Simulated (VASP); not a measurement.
# BP (Imm2) in VASP: settings compared

Aim: see how the results for BP move with the level of theory and the settings. Levels: HSE06, PBE0. Tasks: band structure.

All numbers are computed with VASP 6.6.1; they aren't measurements. Logs are shortened: lines on timing, memory, paths and dates and some standing lists are left out, and cuts for length are marked.

## (1) The structure

It takes space group Imm2 (No. 44, orthorhombic). Conventional cell: a = 3.205 Å, b = 3.233 Å, c = 4.532 Å, α = 90.00°, β = 90.00°, γ = 90.00°. B (site symmetry mm2) has 4 P at 1.96 to 1.97 Å as nearest neighbours. Around P (site symmetry mm2) lie 4 B at 1.96 to 1.97 Å.

The cell was built by a generator and isn't the measured one.

## (2) Band structure, HSE06

Contents of POSCAR:

```
BP                                      
1.0
    3.2047102931      0.0000000000      0.0000000000
    0.0000000000      4.5321447600      0.0000000000
    0.0000000000      0.0000000000      3.2330946024
  B               P             
     2     2
Direct
     0.0000000000000000    0.0000000000000000    0.0000000000000000
     0.5000000000000000    0.5000000000000000    0.5000000000000000
     0.0000000000000000    0.2500000000000000    0.5000000000000000
     0.5000000000000000    0.7500000000000000    0.0000000000000000
```

Contents of INCAR.step1:

```
SYSTEM = BP
PREC = Accurate ; ENCUT = 520
EDIFF = 1E-5 ; ISMEAR = 0
SIGMA = 0.02 ; LREAL = .FALSE.
LASPH = .TRUE. ; NELM = 100
ALGO = Normal ; ISIF = 2
LWAVE = .TRUE. ; LCHARG = .FALSE.
NBANDS = 16 ; GGA = PE
KPAR = 4
```

Contents of INCAR.step2:

```
SYSTEM = BP
PREC = Accurate ; ENCUT = 520
EDIFF = 1E-7 ; ISMEAR = 0
SIGMA = 0.02 ; LREAL = .FALSE.
LASPH = .TRUE. ; NELM = 100
ALGO = Normal ; ISIF = 2
LWAVE = .FALSE. ; LCHARG = .FALSE.
GGA = PE ; LHFCALC = .TRUE.
HFSCREEN = 0.2 ; PRECFOCK = Normal
NBANDS = 16 ; ISTART = 1
KPAR = 4
```

Contents of KPOINTS:

```
Automatic mesh
0
G
  6 5 6
  0 0 0
```

Contents of KPOINTS_OPT:

```
path GXMGZRAZ,XR,MA
12
line-mode
reciprocal
 0.0000000000  0.0000000000  0.0000000000  G
 0.0000000000  0.0000000000 -0.5000000000  X

 0.0000000000  0.0000000000 -0.5000000000  X
-0.5000000000  0.0000000000 -0.5000000000  M

-0.5000000000  0.0000000000 -0.5000000000  M
 0.0000000000  0.0000000000  0.0000000000  G

 0.0000000000  0.0000000000  0.0000000000  G
 0.0000000000 -0.5000000000  0.0000000000  Z

 0.0000000000 -0.5000000000  0.0000000000  Z
 0.0000000000 -0.5000000000 -0.5000000000  R

 0.0000000000 -0.5000000000 -0.5000000000  R
-0.5000000000 -0.5000000000 -0.5000000000  A

-0.5000000000 -0.5000000000 -0.5000000000  A
 0.0000000000 -0.5000000000  0.0000000000  Z

 0.0000000000  0.0000000000 -0.5000000000  X
 0.0000000000 -0.5000000000 -0.5000000000  R

-0.5000000000  0.0000000000 -0.5000000000  M
-0.5000000000 -0.5000000000 -0.5000000000  A
```

Potentials or basis: VASP PAW PBE potentials, release 64 (B, P).

Launch:

```
$ cat potpaw_PBE.64/B/POTCAR potpaw_PBE.64/P/POTCAR > POTCAR
$ cp INCAR.step1 INCAR
$ mpirun -np 4 vasp_std > vasp.out
$ cp INCAR.step2 INCAR
$ mpirun -np 4 vasp_std > vasp.out
```

OUTCAR:

```text
SYSTEM = BP
   PREC = Accurate
   ENCUT = 520
   EDIFF = 1E-7
   ISMEAR = 0
   LREAL = .FALSE.
   LASPH = .TRUE.
   NELM = 100
   ISIF = 2
   GGA = PE
   LHFCALC = .TRUE.
   HFSCREEN = 0.2
   PRECFOCK = Normal
   ISTART = 1

 ion  position               nearest neighbor table
   1  0.000  0.000  0.000-   4 1.96   4 1.96   3 1.97   3 1.97
   2  0.500  0.500  0.500-   3 1.96   3 1.96   4 1.97   4 1.97
   3  0.000  0.250  0.500-   2 1.96   2 1.96   1 1.97   1 1.97
   4  0.500  0.750  0.000-   1 1.96   1 1.96   2 1.97   2 1.97

  LATTYP: Found a simple orthorhombic cell.
 ALAT       =     3.2047102931
 B/A-ratio  =     1.0088570594
 C/A-ratio  =     1.4142135624

  Lattice vectors:

 A1 = (  -3.2047102931,   0.0000000000,   0.0000000000)
 A2 = (   0.0000000000,   0.0000000000,   3.2330946024)
 A3 = (   0.0000000000,   4.5321447600,   0.0000000000)

Analysis of symmetry for initial positions (statically):
=====================================================================
 Subroutine PRICEL returns following result:

  LATTYP: Found a body centered orthorhombic cell.
 ALAT       =     3.2047102931
 B/A-ratio  =     1.0088570594
 C/A-ratio  =     1.4142135624

  Lattice vectors:

 A1 = (   1.6023551465,   2.2660723800,   1.6165473012)
 A2 = (  -1.6023551465,   2.2660723800,  -1.6165473012)
 A3 = (  -1.6023551465,  -2.2660723800,   1.6165473012)

   2 primitive cells build up your supercell.

 Routine SETGRP: Setting up the symmetry group for a
 simple orthorhombic supercell.

 Subroutine GETGRP returns: Found  4 space group operations
 (whereof  4 operations were pure point group operations)
 out of a pool of  8 trial point group operations.

The static configuration has the point symmetry C_2v.

Analysis of symmetry for dynamics (positions and initial velocities):
=====================================================================
 Subroutine PRICEL returns following result:

  LATTYP: Found a body centered orthorhombic cell.
 ALAT       =     3.2047102931
 B/A-ratio  =     1.0088570594
 C/A-ratio  =     1.4142135624

  Lattice vectors:

 A1 = (   1.6023551465,   2.2660723800,   1.6165473012)
 A2 = (  -1.6023551465,   2.2660723800,  -1.6165473012)
[... 117 lines left out ...]
   ISIF   =      2    stress and relaxation
   ISYM   =      3    0-nonsym 1-usesym 2-fastsym
   POTIM  = 0.5000    time-step for ionic-motion
   TEBEG  =    0.0;   TEEND  =   0.0 temperature during run
   PSTRESS=    0.0 pullay stress
   NELECT =      16.0000    total number of electrons
   NUPDOWN=      -1.0000    fix difference up-down
   EMIN   =  10.00;   EMAX   =-10.00  energy-range for DOS
   EFERMI =   0.00;   METHOD = LEGACY
   ISMEAR =     0;   SIGMA  =   0.02  broadening in eV -4-tet -1-fermi 0-gaus
   EFERMI_NEDOS =   21; number of points for ismear=-14 and -15
   IALGO  =     38    algorithm
   IMIX   =      1    mixing-type and parameters
     AMIX     =   0.40;   BMIX     =  1.00
     AMIX_MAG =   1.60;   BMIX_MAG =  1.00
  volume/ion in A,a.u.               =      11.74        79.22
  Fermi-wavevector in a.u.,A,eV,Ry     =   1.143434  2.160777 17.788825  1.307442
  Thomas-Fermi vector in A             =   2.280129
   LORBIT       =      0    0 simple, 1 ext, 2 COOP (PROOUT), +10 PAW based schemes
   GGA     = PE    functional components
   LHFCALC =     T    Hartree Fock is set to
   PRECFOCK=normal    Normal, Fast or Accurate (Low or Medium for compatibility)
   ENCUT4O =  -1.0   cutoff for four orbital integrals eV
   NKREDX  =     1    reduce k-point grid by
   NKREDY  =     1    reduce k-point grid by
   NKREDZ  =     1    reduce k-point grid by
   AEXX    =    0.2500 exact exchange contribution
   HFSCREEN=    0.2000 screening length (either q_TF or 0.3 A-1)
   HFSCREENC=   0.2000 screening length for correlation (either q_TF or 0.3 A-1)
   ENCUTFOCK=  -1.0 apply spherical cutoff to Coloumb kernel
   IVDW    =     0    specifies the selected vdW correction
   LEPSILON=     F    determine dielectric tensor
   LRPA    =     F    only Hartree local field effects (RPA)
 non-spin polarized calculation
 Gauss-broadening in eV      SIGMA  =   0.02
  energy-cutoff  :      520.00
  volume of cell :       46.96
 maximum number of plane-waves:      1282
 NGX is ok and might be reduce to    24
  NGX = 18; NGY = 28; NGZ = 20

 number of electron      15.9999996 magnetization

 Free energy of the ion-electron system (eV)
  ---------------------------------------------------
  ext. energy  EPLUGINS =         0.00000000
  ---------------------------------------------------
  free energy    TOTEN  =       -29.72770093 eV

  energy without entropy =      -29.72770093  energy(sigma->0) =      -29.72770093

 E-fermi :   7.0647     XC(G=0):  -8.9790

 val. band max:        6.9710103865   @ k =   0.0000   0.0000   0.0000
 cond. band min:       8.8846346541   @ k =   0.0000   0.2000   0.0000
 fundamental gap:      1.9136242676
 Fermi energy:         7.0646872773

 k-point     1 :       0.0000    0.0000    0.0000
  band No.  band energies     occupation
      1     -10.1168      2.00000
      2      -4.7233      2.00000
      3      -2.5869      2.00000
      4       2.3304      2.00000
      5       2.4628      2.00000
      6       6.9153      2.00000
[... 433 lines left out ...]
      3      -2.5645      2.00000
      4      -2.5645      2.00000
      5       3.1614      2.00000
      6       3.1614      2.00000
[... 8 lines left out ...]
     15      17.9785      0.00000
     16      17.9785      0.00000

 [... further k-points ...]

------------------------ aborting loop because EDIFF is reached ----------------------------------------

  FORCE on cell =-STRESS in cart. coord.  units (eV):
  Direction    XX          YY          ZZ          XY          YZ          ZX
  --------------------------------------------------------------------------------------
  -------------------------------------------------------------------------------------
  Total       -0.4111916     -0.6714913     -1.5070700      0.0000000      0.0000000      0.0000000
  in kB      -14.0295550    -22.9107877    -51.4201167      0.0000000      0.0000000      0.0000000
  external PRESSURE =     -29.4534865 kB  Pullay stress =       0.0000000 kB

 VOLUME and BASIS-vectors are now :
 -----------------------------------------------------------------------------
  energy-cutoff  :      520.00
  volume of cell :       46.96
      direct lattice vectors                 reciprocal lattice vectors
     3.204710293  0.000000000  0.000000000     0.312040687  0.000000000  0.000000000
     0.000000000  4.532144760  0.000000000     0.000000000  0.220646085  0.000000000
     0.000000000  0.000000000  3.233094602     0.000000000  0.000000000  0.309301188

 POSITION                                       TOTAL-FORCE (eV/Angst)
 -----------------------------------------------------------------------------------
      0.00000      0.00000      0.00000         0.000000      0.063512      0.000000
      1.60236      2.26607      1.61655         0.000000      0.063512      0.000000
      0.00000      1.13304      1.61655         0.000000     -0.063512      0.000000
      1.60236      3.39911      0.00000         0.000000     -0.063512      0.000000
 -----------------------------------------------------------------------------------
    total drift:                                0.000000      0.000010      0.000000

  FREE ENERGIE OF THE ION-ELECTRON SYSTEM (eV)
  ---------------------------------------------------
  free  energy   TOTEN  =       -29.7277009291 eV

  energy  without entropy=      -29.7277009291  energy(sigma->0) =      -29.72770093
```

OUTCAR.step1:

```text
SYSTEM = BP
   PREC = Accurate
   ENCUT = 520
   EDIFF = 1E-5
   ISMEAR = 0
   LREAL = .FALSE.
   LASPH = .TRUE.
   NELM = 100
[... 707 lines left out ...]
      1.60236      2.26607      1.61655        -0.000000      0.062212     -0.000000
      0.00000      1.13304      1.61655         0.000000     -0.062212     -0.000000
      1.60236      3.39911      0.00000         0.000000     -0.062212      0.000000
 -----------------------------------------------------------------------------------
    total drift:                               -0.000000      0.000048     -0.000000

  FREE ENERGIE OF THE ION-ELECTRON SYSTEM (eV)
  ---------------------------------------------------
  free  energy   TOTEN  =       -25.8479800769 eV

  energy  without entropy=      -25.8479800769  energy(sigma->0) =      -25.84798008
```

OSZICAR.step1:

```text
N       E                     dE             d eps       ncg     rms          rms(c)
DAV:   1     0.304638889954E+02    0.30464E+02   -0.70316E+03  1536   0.898E+02
DAV:   2    -0.250073074577E+02   -0.55471E+02   -0.49978E+02  2184   0.151E+02
DAV:   3    -0.272300548987E+02   -0.22227E+01   -0.22078E+01  2056   0.281E+01
DAV:   4    -0.272458076338E+02   -0.15753E-01   -0.15750E-01  1896   0.285E+00
DAV:   5    -0.272459884699E+02   -0.18084E-03   -0.18083E-03  2096   0.295E-01    0.101E+01
DAV:   6    -0.260365031007E+02    0.12095E+01   -0.12184E+00  1984   0.696E+00    0.563E+00
DAV:   7    -0.258620883182E+02    0.17441E+00   -0.40583E-01  2040   0.364E+00    0.167E+00
DAV:   8    -0.258470507814E+02    0.15038E-01   -0.40431E-02  1760   0.127E+00    0.271E-01
DAV:   9    -0.258476172061E+02   -0.56642E-03   -0.24545E-03  1984   0.324E-01    0.106E-01
DAV:  10    -0.258479180528E+02   -0.30085E-03   -0.32727E-04  1776   0.110E-01    0.372E-02
DAV:  11    -0.258479780735E+02   -0.60021E-04   -0.65369E-05  1904   0.503E-02    0.365E-02
DAV:  12    -0.258479800769E+02   -0.20034E-05   -0.54718E-06  1048   0.150E-02
   1 F= -.25847980E+02 E0= -.25847980E+02  d E =-.115489E-29
```

It took 39 min on 4 MPI ranks of AMD EPYC 9R45 (Zen 5), shared host; peak memory 0.36 GiB.

Results:

- Free energy: -29.7277 eV
- Pressure: -2.9 GPa
- Largest force: 0.064 eV/Å
- Band gap on the k mesh: 1.91 eV
- Band gap along the path: 1.91 eV

Forces in eV/Å, atoms in the order of the input:
```
B    0.000  0.064  0.000
B    0.000  0.064  0.000
P    0.000 -0.064  0.000
P    0.000 -0.064  0.000
```

Levels at the corners of the path, in eV from the valence-band top:
```
point  band 5  band 6  band 7  band 8  band 9  band 10  band 11  band 12
    Γ   -4.51   -0.06   -0.04    0.00    2.00     2.38     4.22     4.29
    X   -5.73   -5.73   -2.15   -2.15    4.78     4.78     7.63     7.63
    X   -5.73   -5.73   -2.15   -2.15    4.78     4.78     7.63     7.63
    M   -4.53   -4.53   -4.52   -4.52    2.07     2.07     2.42     2.42
    M   -4.53   -4.53   -4.52   -4.52    2.07     2.07     2.42     2.42
    Γ   -4.51   -0.06   -0.04    0.00    2.00     2.38     4.22     4.29
    Γ   -4.51   -0.06   -0.04    0.00    2.00     2.38     4.22     4.29
    Z   -3.08   -3.08   -2.97   -2.97    2.55     2.55     5.89     5.89
    Z   -3.08   -3.08   -2.97   -2.97    2.55     2.55     5.89     5.89
    R   -1.97   -1.97   -1.89   -1.89    4.75     4.75     5.70     5.70
    R   -1.97   -1.97   -1.89   -1.89    4.75     4.75     5.70     5.70
    A   -6.20   -6.20   -5.99   -5.99    6.38     6.38     7.80     7.80
    A   -6.20   -6.20   -5.99   -5.99    6.38     6.38     7.80     7.80
    Z   -3.08   -3.08   -2.97   -2.97    2.55     2.55     5.89     5.89
    X   -5.73   -5.73   -2.15   -2.15    4.78     4.78     7.63     7.63
    R   -1.97   -1.97   -1.89   -1.89    4.75     4.75     5.70     5.70
    M   -4.53   -4.53   -4.52   -4.52    2.07     2.07     2.42     2.42
    A   -6.20   -6.20   -5.99   -5.99    6.38     6.38     7.80     7.80
```

Caveat: the PAW data sets were made with another functional, which shifts forces and pressure a little.

## (3) Band structure, PBE0

POSCAR is that of step 2.

INCAR.step1 is that of step 2.

Edit INCAR.step2 of step 2 so:

```diff
@@ -8,4 +8,4 @@
 GGA = PE ; LHFCALC = .TRUE.
-HFSCREEN = 0.2 ; PRECFOCK = Normal
-NBANDS = 16 ; ISTART = 1
-KPAR = 4
+AEXX = 0.25 ; PRECFOCK = Normal
+HFRCUT = -1 ; NBANDS = 16
+ISTART = 1 ; KPAR = 4
```

Contents of KPOINTS:

```
Automatic mesh
0
G
  6 4 6
  0 0 0
```

KPOINTS_OPT is that of step 2.

Potentials or basis: VASP PAW PBE potentials, release 64 (B, P).

Launch:

```
$ cat potpaw_PBE.64/B/POTCAR potpaw_PBE.64/P/POTCAR > POTCAR
$ cp INCAR.step1 INCAR
$ mpirun -np 4 vasp_std > vasp.out
$ cp INCAR.step2 INCAR
$ mpirun -np 4 vasp_std > vasp.out
```

OUTCAR:

```text
SYSTEM = BP
   PREC = Accurate
   ENCUT = 520
   EDIFF = 1E-7
   ISMEAR = 0
   LREAL = .FALSE.
   LASPH = .TRUE.
   NELM = 100
   ISIF = 2
   GGA = PE
   LHFCALC = .TRUE.
   AEXX = 0.25
   PRECFOCK = Normal
   ISTART = 1

 ion  position               nearest neighbor table
   1  0.000  0.000  0.000-   4 1.96   4 1.96   3 1.97   3 1.97
   2  0.500  0.500  0.500-   3 1.96   3 1.96   4 1.97   4 1.97
   3  0.000  0.250  0.500-   2 1.96   2 1.96   1 1.97   1 1.97
   4  0.500  0.750  0.000-   1 1.96   1 1.96   2 1.97   2 1.97

  LATTYP: Found a simple orthorhombic cell.
[... 680 lines left out ...]

 [... further k-points ...]
[... 5 lines left out ...]
  --------------------------------------------------------------------------------------
  -------------------------------------------------------------------------------------
  Total       -0.4420368     -0.6925645     -1.5418220      0.0000000      0.0000000      0.0000000
  in kB      -15.0819690    -23.6297897    -52.6058289      0.0000000      0.0000000      0.0000000
  external PRESSURE =     -30.4391959 kB  Pullay stress =       0.0000000 kB

 VOLUME and BASIS-vectors are now :
 -----------------------------------------------------------------------------
  energy-cutoff  :      520.00
  volume of cell :       46.96
      direct lattice vectors                 reciprocal lattice vectors
     3.204710293  0.000000000  0.000000000     0.312040687  0.000000000  0.000000000
     0.000000000  4.532144760  0.000000000     0.000000000  0.220646085  0.000000000
     0.000000000  0.000000000  3.233094602     0.000000000  0.000000000  0.309301188

 POSITION                                       TOTAL-FORCE (eV/Angst)
 -----------------------------------------------------------------------------------
      0.00000      0.00000      0.00000         0.000000      0.064522      0.000000
      1.60236      2.26607      1.61655         0.000000      0.064522      0.000000
      0.00000      1.13304      1.61655        -0.000000     -0.064522      0.000000
      1.60236      3.39911      0.00000        -0.000000     -0.064522      0.000000
 -----------------------------------------------------------------------------------
    total drift:                               -0.000000      0.000015     -0.000000

  FREE ENERGIE OF THE ION-ELECTRON SYSTEM (eV)
  ---------------------------------------------------
  free  energy   TOTEN  =       -31.5294790576 eV

  energy  without entropy=      -31.5294790576  energy(sigma->0) =      -31.52947906
```

OUTCAR.step1:

```text
SYSTEM = BP
   PREC = Accurate
   ENCUT = 520
   EDIFF = 1E-5
   ISMEAR = 0
   LREAL = .FALSE.
   LASPH = .TRUE.
   NELM = 100
[... 707 lines left out ...]
      1.60236      2.26607      1.61655         0.000000      0.062474     -0.000000
      0.00000      1.13304      1.61655         0.000000     -0.062474     -0.000000
      1.60236      3.39911      0.00000         0.000000     -0.062474      0.000000
 -----------------------------------------------------------------------------------
    total drift:                               -0.000000      0.000048     -0.000000

  FREE ENERGIE OF THE ION-ELECTRON SYSTEM (eV)
  ---------------------------------------------------
  free  energy   TOTEN  =       -25.8471425860 eV

  energy  without entropy=      -25.8471425860  energy(sigma->0) =      -25.84714259
```

Wall time 30 min (4 MPI ranks of AMD EPYC 9R45 (Zen 5), shared host); peak memory 0.27 GiB.

What came out:

```yaml
Free_energy: -31.5295 eV
Pressure: -3.0 GPa
Largest_force: 0.065 eV/Å
Band_gap_on_the_k_mesh: 2.61 eV
Band_gap_along_the_path: 2.57 eV
```

Forces in eV/Å, atoms in the order of the input:
```
B    0.000  0.065  0.000
B    0.000  0.065  0.000
P    0.000 -0.065  0.000
P    0.000 -0.065  0.000
```

Levels at the corners of the path, in eV from the valence-band top:
```tsv
point	band 5	band 6	band 7	band 8	band 9	band 10	band 11	band 12
Γ	-4.58	-0.09	-0.07	0.00	2.67	3.04	4.86	4.95
X	-5.82	-5.82	-2.21	-2.21	5.45	5.45	8.32	8.32
X	-5.82	-5.82	-2.21	-2.21	5.45	5.45	8.32	8.32
M	-4.58	-4.58	-4.58	-4.58	2.72	2.72	3.07	3.07
M	-4.58	-4.58	-4.58	-4.58	2.72	2.72	3.07	3.07
Γ	-4.58	-0.09	-0.07	0.00	2.67	3.04	4.86	4.95
Γ	-4.58	-0.09	-0.07	0.00	2.67	3.04	4.86	4.95
Z	-3.15	-3.15	-3.04	-3.04	3.20	3.20	6.57	6.57
Z	-3.15	-3.15	-3.04	-3.04	3.20	3.20	6.57	6.57
R	-2.02	-2.02	-1.94	-1.94	5.42	5.42	6.37	6.37
R	-2.02	-2.02	-1.94	-1.94	5.42	5.42	6.37	6.37
A	-6.29	-6.29	-6.07	-6.07	7.06	7.06	8.49	8.49
A	-6.29	-6.29	-6.07	-6.07	7.06	7.06	8.49	8.49
Z	-3.15	-3.15	-3.04	-3.04	3.20	3.20	6.57	6.57
X	-5.82	-5.82	-2.21	-2.21	5.45	5.45	8.32	8.32
R	-2.02	-2.02	-1.94	-1.94	5.42	5.42	6.37	6.37
M	-4.58	-4.58	-4.58	-4.58	2.72	2.72	3.07	3.07
A	-6.29	-6.29	-6.07	-6.07	7.06	7.06	8.49	8.49
```

Caveat: the PAW data sets were made with another functional, which shifts forces and pressure a little.
